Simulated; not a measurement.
## Rb3Sb, one cell by several methods

```
Sb Rb
1.0
     0.00000    4.48316    4.48316
     4.48316    0.00000    4.48316
     4.48316    4.48316    0.00000
Sb Rb
1 3
Cartesian
  0.0000 0.0000 0.0000
  4.4832 4.4832 4.4832
  2.2416 2.2416 2.2416
  6.7247 6.7247 6.7247
```

Atom numbers follow the list: Sb1, Rb2, Rb3, Rb4.

The structure comes from a relaxation in the same program, started in the D03 type, and has space group Fm-3m. Whether it is a known phase or the ground state wasn't checked.

No spin–orbit coupling, which matters for the heavy atoms here.

All numbers are computed: DFT, PBE, PAW with the program's default frozen-core files, scalar-relativistic; DFT, PBE, all-electron PAW with datasets made for the crystal, scalar-relativistic; DFT, PBE, all-electron LAPW, scalar-relativistic.

For PAW: a Γ-centred 9×9×9 k mesh, Fermi–Dirac smearing of 0.08 eV, cutoff 420 eV, no spin polarisation. The crystal-made all-electron datasets (AE datasets) take a cutoff of 240 eV at this cell. LAPW targets a basis error of 1 meV/atom. The runs share mesh, smearing and spin set-up. Plane-wave (PAW) pressures include the program's estimate of the Pulay term.

Stress and pressure are positive in compression.

Levels count from the top of the valence band.

```csv
quantity,PAW,AE datasets,LAPW
pressure (GPa),0.01,0.01,0.01
band gap (eV),0.419,0.419,0.419
highest filled level at W (eV),-0.178,-0.178,-0.178
lowest empty level at W (eV),1.708,1.708,1.708
highest filled level at Γ (eV),-0.130,-0.130,-0.130
lowest empty level at Γ (eV),0.419,0.419,0.419
highest filled level at X (eV),0.000,0.000,0.000
lowest empty level at X (eV),1.459,1.459,1.459
```

Time and hardware: 3 timed runs behind this (inputs of 4 atoms) needed 22 to 26 s of wall time each, on one thread (processor not recorded). The program was a development build.
